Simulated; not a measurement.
A plane-wave DFT run (scalar-relativistic PAW potentials unless the input names others): input and command.

```yaml
crystal:
  lattice:
    - [3.4315845689, 0.0, 0.0]
    - [0.0, 3.4315845689, 0.0]
    - [0.0, 0.0, 3.4305056655]
  atoms:
    - { symbol: Ag, position: [0.5, 0.5, 0.5] }
    - { symbol: Cl, position: [0.0, 0.0, 0.0] }
basis:
  ecutwfc: 420
kpoints:
  mp_grid: { grid: [18, 18, 14] }
hamiltonian:
  xc: pbe
scf:
  Occupations: { method: gaussian, width: 0.1 }
  max_iter: 100
output:
  forces: true
  eigenvalues: true
  stress: true
```

```bash
dft run input.yaml --threads 1 --pin off --max-ram 2560MiB --backend cpu --events-out ev --progress --plain --runs-dir out
```

Question: Will this input run?

Answer: The program refuses it, because of a misspelt key (the key scf.occupations typed as Occupations). With the key spelt rightly it is accepted.

Abridged log:
```
Error: YAML parse error: error: line 16 column 3: unknown field `Occupations`, expected one of max_iter, algorithm, n_extra_bands, self_checks, convergence, lower_state_search, omitted_lower_state_checks, lower_solution_reach, mixing, occupations, eigensolver, initial_density, exx
  --> <input>:16:3
   |
14 |   xc: pbe
15 | scf:
16 |   Occupations: { method: gaussian, width: 0.1 }
   |   ^ unknown field `Occupations`, expected one of max_iter, algorithm, n_extra_bands, self_checks, convergence, lower_state_search, omitted_lower_state_checks, lower_solution_reach, mixing, occupations, eigensolver, initial_density, exx
17 |   max_iter: 100
18 | output:
   |
```